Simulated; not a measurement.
# Notes on LuBPd3

```xyz
15
Lattice="4.0640 0.0000 0.0000 -0.1265 3.9001 0.0000 0.0000 0.0000 27.9381" Properties=species:S:1:pos:R:3 pbc="T T T"
Pd    1.9949    2.0648    8.6099
Pd    2.1489    2.1210   12.8716
Pd    2.2899    2.3709   17.2027
Pd   -0.0191    2.0534   10.7279
Pd    0.1798    2.2953   14.9511
Pd    0.1659    2.3567   19.3877
Pd    2.0840    0.2909   10.7101
Pd    2.1552    0.3379   14.9904
Pd    2.3350    0.5264   19.2537
Lu    4.0567    0.1667    8.5000
Lu    0.1673    0.2692   12.8734
Lu    0.2107    0.3679   17.1547
B     1.9978    2.0430   10.7896
B     2.2841    2.2571   15.1382
B     2.3009    2.4882   19.4381
```

Single point with r2SCAN, dipole correction along c, no spin polarisation. Cutoff 500 eV, PAW datasets, 5×5×1 (shifted by 0.5, 0.5, 0 steps) k mesh, fermi-dirac filling (width 0.1188 eV).

(1) What is the formation energy?

(2) Which atom feels the largest force, and which way?

(3) Metal or insulator?

Origin: a slab in vacuum, so it need not be a known compound. Caveats: the exchange-correlation potential is rough where the density is thin; the k mesh is coarse if the cell is a metal; atoms or cell far from equilibrium; stress is the mean over slab and vacuum.

Answers

(1) -0.26 eV an atom against the elements' usual phases (free molecules for gases, crystals otherwise, with no correction for O₂ or N₂), so it is bound against them; other compounds may still compete. Relaxing would lower it.

(2) The largest is on Pd7: 6.51 eV/Å, components (0.17, -6.51, -0.10). It makes 178° with the line to a nearest neighbour, B13 at 1.76 Å, pointing away from it.

(3) It is a metal, with about 6.6 states/eV a cell as the mean within 0.25 eV of the Fermi level, mostly B p (28 %), Pd d (28 %) and Lu d (23 %).

Cost: the run behind this (15 atoms in its input) took 11 min of wall time on 2 threads (processor not recorded). The program was a development build.
